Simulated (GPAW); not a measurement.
Runs of GPAW 26.7.0 on As. It takes space group P6/mmm (No. 191, hexagonal). Conventional cell: a = 4.566 Å, b = 4.566 Å, c = 2.834 Å, α = 90.00°, β = 90.00°, γ = 120.00°. As (site symmetry -6m2) has 5 As at 2.64 to 2.83 Å as nearest neighbours. The cell was built by a generator and needn't be a form met in nature.

```tsv
task	level	potentials or basis	cell	k mesh	optimizer	fmax	max steps	convergence	gap on the mesh (eV)	pressure (GPa)	relaxed volume (Å³/atom)
relaxation of cell and atoms	revPBE+D3(BJ)+ATM	the program's PAW data sets (release 1.2.1) made for this functional, pw	relaxed	6 × 6 × 8	BFGS	0.02 eV/Å	60	density=1e-05 forces=0.0001	none	0.0	23.93
relaxation of cell and atoms	revPBE	the program's PAW data sets (release 1.2.1) made for this functional, pw	relaxed	6 × 6 × 8	BFGS	0.02 eV/Å	60	density=1e-05 forces=0.0001	none	0.0	(b)
single point	PBE	GPAW PAW data sets (gpaw-data 1.2.1), pw	as given	7 × 7 × 9	-	-	-	-	none	(a)	-
relaxation of cell and atoms	revPBE+D3	the program's PAW data sets (release 1.2.1) made for this functional, pw	relaxed	6 × 6 × 8	BFGS	0.02 eV/Å	60	density=1e-05 forces=0.0001	none	0.0	24.83
relaxation of cell and atoms	revPBE+D3(op)	the program's PAW data sets (release 1.2.1) made for this functional, pw	relaxed	6 × 6 × 8	BFGS	0.02 eV/Å	60	density=1e-05 forces=0.0001	none	0.0	24.10
```

Alike in all rows: no spin polarisation; cutoff (eV) 600; smearing fermi-dirac 0.05 eV.

Question: Estimate the missing entries.

Answer: (a) -0.1; (b) 25.82.

Caveats: the real-space grid changes only in steps as the cell moves (some runs); pairwise dispersion overbinds metals, which lowers pressure and volume (some runs).

A k mesh can miss the band edges, and the runs leave out spin-orbit coupling on As.

A gap of «none» marks a metal or a gap under the smearing width.

Not every run made on this cell is shown here.

Time and hardware: 5 timed runs behind this (inputs of 2 atoms) took 26 s to 1.7 min of wall time each (median 99 s), on one thread of Arm Neoverse V2. For example: PBE single point, 26 s; revPBE+D3 cell relaxation, 87 s; revPBE cell relaxation, 99 s. The times give a sense of scale, and aren't a controlled comparison. The hosts were shared with other jobs, which can slow a run.
